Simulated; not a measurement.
# Structure search for YAlC4N4

Level of theory: DFT PBE, scalar-relativistic, plane waves, PAW. All cells share a 420 eV cutoff and Γ-centred k meshes spaced at most about 0.3 Å⁻¹ (about 0.25 or finer for metals, 2π included). Spin is collinear in cells that carry moments; the others ran without spin or lost their moments.

The zero of energy is the elements' standard structures at the same level (N₂ as a molecule); no fitted shifts are applied.

Temperature and zero-point effects are left out. The comparison covers the computed candidates alone. Weakly bound directions are ill-defined at this level, which has no dispersion term (Cmmm), and this can change margins and order among such cells. Kohn–Sham gaps at this level usually fall short of measured ones. The reference form of C is held partly by dispersion forces, which this level lacks. The magnetic state reached may not be the lowest.

Invented guesses were relaxed alike, and ends that match in structure, energy and magnetic state were merged. ΔE counts from the first row. Coordination counts N atoms around Al, C and Y (those within 1.25 times the shortest such distance or 1.15 times the sum of covalent radii, 1.27 where that leaves under three; a plus sign parts nearer from farther groups; the shortest distance is added where it exceeds 1.18 times the sum of covalent radii). The ends were matched against large subsets of the Crystallography Open Database and the Materials Project, so a missing match doesn't prove that a structure is unreported.

```tsv
#	reached from	type and space group	atoms	Å³/atom	coordination	ΔE (meV/atom)	gap on mesh (eV)	moments	in databases
1	a relaxed cell, shaken at random and relaxed again	Cm (No. 8)	10	17.6	Y 4+2, Al 4 from 3.1 Å, C 1	0	0.41	none	no match
2	stacked square cyanide-bridged sheets	P4/mmm (No. 123)	10	21.9	Y 4, Al 4 from 3.2 Å, C 1	50	0.00	none	no match
3	two interpenetrating cyanide-bridged diamond nets	P-43m (No. 215)	10	24.3	Y 4, Al 4 from 3.1 Å, C 1	79	0.00	none	no match
4	two interpenetrating cyanide-bridged diamond nets	P-43m (No. 215)	10	24.6	Y 4 from 3.6 Å, Al 4, C 1	92	0.00	parallel, 0.3 μB	no match
5	stacked square cyanide-bridged sheets	Cmmm (No. 65)	10	22.5	Y 4, Al 4 from 3.2 Å, C 1	122	0.00	none	no match
```

The lowest: Space group Cm (No. 8), monoclinic, a = 6.938 Å, b = 6.856 Å, c = 7.944 Å, β = 111.1°. Y is surrounded by 4 N at 2.35–2.42 Å, 2 N at 2.64 Å, 2 C at 2.73 Å, 1 Al at 3.29 Å and 2 C at 3.29 Å; Al is surrounded by 4 C at 1.98–2.00 Å, 4 N at 3.14–3.16 Å and 1 Y at 3.29 Å; around C on its first site lie 1 N at 1.17 Å and 1 Al at 2.00 Å; around C on its second site lie 1 N at 1.20 Å, 1 Al at 1.98 Å, 1 C at 2.60 Å and 1 Y at 2.73 Å; around N on its first site lie 1 C at 1.17 Å and 1 Y at 2.35 Å; 1 more site not described. Its energy over the elements is +0.011 eV/atom. The formation energy is too near zero to say whether this cell lies below the elements. An observed structure of this formula, if there is one, may be missing.

```
CELL_PARAMETERS angstrom
3.46914 -3.42784 0.00000
3.46914 3.42784 0.00000
-2.86223 0.00000 7.41026
ATOMIC_POSITIONS crystal
Y 0.63289 0.63289 0.56964
Al 0.95983 0.95983 0.99040
C 0.81053 0.20930 0.18620
C 0.15837 0.77966 0.80498
C 0.77966 0.15837 0.80498
C 0.20930 0.81053 0.18620
N 0.75602 0.34113 0.31745
N 0.19444 0.65695 0.66137
N 0.65695 0.19444 0.66137
N 0.34113 0.75602 0.31745
```

The second: Space group P4/mmm (No. 123), tetragonal, a = 7.816 Å, c = 3.589 Å. Around Y lie 4 N at 2.35 Å; Al is surrounded by 4 C at 2.01 Å; C has 1 N at 1.17 Å and 1 Al at 2.01 Å; N is surrounded by 1 C at 1.17 Å and 1 Y at 2.35 Å. The shortest distance is 1.17 Å (C–N) in the first and 1.17 Å (C–N) in the second. Shaken at random and relaxed again, row 5 falls into row 1, 122 meV/atom lower, so it is a saddle point or a shallow minimum. Cells without such a test can be saddle points. Some candidate types were left out of the draw beforehand, so a known form may be missing.
